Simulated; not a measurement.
Trial structure of Ta4C3, not yet relaxed:

```xyz
7
Lattice="5.5697 0.0000 0.0000 0.0000 5.5697 0.0000 0.0000 0.0000 2.7849" Properties=species:S:1:pos:R:3 pbc="T T T"
Ta    4.1773    4.1773    0.0000
Ta    4.1773    1.3924    0.0000
Ta    1.3924    4.1773    0.0000
Ta    1.3924    1.3924    0.0000
C     0.0000    0.0000    1.3924
C     0.0000    2.7849    1.3924
C     2.7849    0.0000    1.3924
```

Computed with DFT PBE, scalar-relativistic, plane waves, PAW. Cutoff 420 eV; k points 4×4×6 on the computed 7-atom cell (Γ-centred); Gaussian smearing, width 0.10 eV; no spin polarisation.

Energies over the elements count from the elements' standard structures at the same level, with no fitted energy shifts.

Task: What does a single point on this coarse mesh give?

Result: The pressure is -1.3 GPa (the mean over three directions, positive in compression), the largest force is 2.63 eV/Å, and the energy is +0.44 eV/atom against the elements. The shortest distance is 2.41 Å.

Task: How much does it gain on relaxing, and where does it end?

Result: Relaxing gains under 0.1 eV/atom (the start's value is from the coarse mesh, so the gain is rough) in 10 ionic steps and ends at +0.39 eV/atom on the finer mesh. The symmetry stays P4/mmm (No. 123). The volume per atom grows by 0.5 %, from 12.3 to 12.4 Å³. The shortest distance goes from 2.41 Å (Ta–C) to 2.36 Å (Ta–C). Conventional cell: a = 5.554 Å, c = 2.816 Å. Around Ta lie 6 C at 2.36–2.42 Å and 6 Ta at 2.68–2.87 Å; C on a site of symmetry 4/mmm is surrounded by 8 Ta at 2.36 Å and 6 C at 2.78–2.82 Å; around C on a site of symmetry mmm lie 8 Ta at 2.42 Å and 4 C at 2.78–2.82 Å.

The last run used an 8×8×14 mesh (in the run's order of axes) for its 7-atom cell and Gaussian smearing of 0.10 eV. Spin–orbit coupling, which can matter for Ta, is left out. The reference form of C is held partly by dispersion forces, which this level lacks. The relaxation can't lower the symmetry of the start. A structure relaxed within its symmetry needn't be a true minimum.

Wall time of the runs with 7 atoms in the input, where recorded: PBE single point, 9.1 s; PBE cell relaxation (2 runs), 58 s to 3.8 min each. They ran on one thread of Intel Xeon at 2.5 GHz (Skylake/Cascade Lake). Launch command: `dft run input.yaml --threads 1 --pin off --max-ram 2560MiB --backend cpu --events-out ev --progress --plain --runs-dir out`. The times give a sense of scale, and aren't a controlled comparison. The hosts were shared, so the times are rough. The program was a development build.
